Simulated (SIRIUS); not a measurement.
The system is CuO.

```
CELL_PARAMETERS angstrom
2.83633 0.00000 0.00000
-1.41816 2.45633 0.00000
0.00000 0.00000 2.76811
ATOMIC_POSITIONS crystal
Cu 0.00000 0.00000 0.00000
O 0.66667 0.33333 0.50000
```

Measurements of this composition are mostly on another form, of space group No. 15.

Base run:

| Item | Value |
| --- | --- |
| Program | SIRIUS 7.10.0 |
| Functional | B86bPBE |
| Potentials or basis | PseudoDojo 0.4.1 PBE standard (scalar relativistic) |
| Cutoff | 1254 eV |
| Density cutoff | 5016 eV |
| k mesh | 9 × 9 × 8 |
| Occupations | fermi-dirac, width 0.05 eV |
| Spin | no spin polarisation |

Its results: band gap on the k mesh none (metal or under the smearing width); pressure 0.4 GPa.

**Question.** The run is repeated on the same cell with these changes: functional from B86bPBE to AM05; libxc names from ["XC_GGA_X_B86_MGC", "XC_GGA_C_PBE"] to ["XC_GGA_X_AM05", "XC_GGA_C_AM05"]. What comes out?

**Answer.** Band gap on the k mesh none (metal or under the smearing width); pressure -9.7 GPa.

Caveats: the potentials were made for another functional, which shifts forces and pressure; an odd number of electrons without spin polarisation forces a metal; a magnetic or distorted state may lie lower; the run has no spin polarisation; semilocal functionals often make such compounds metallic where correlation or magnetic order opens a gap, which also shifts bond lengths.

Wall times with 2 atoms in the input: B86bPBE single point, 51 s; AM05 single point, 51 s. They ran on one thread of Arm Neoverse V1. The times give a sense of scale, and aren't a controlled comparison. The hosts were shared with other jobs, which can slow a run.
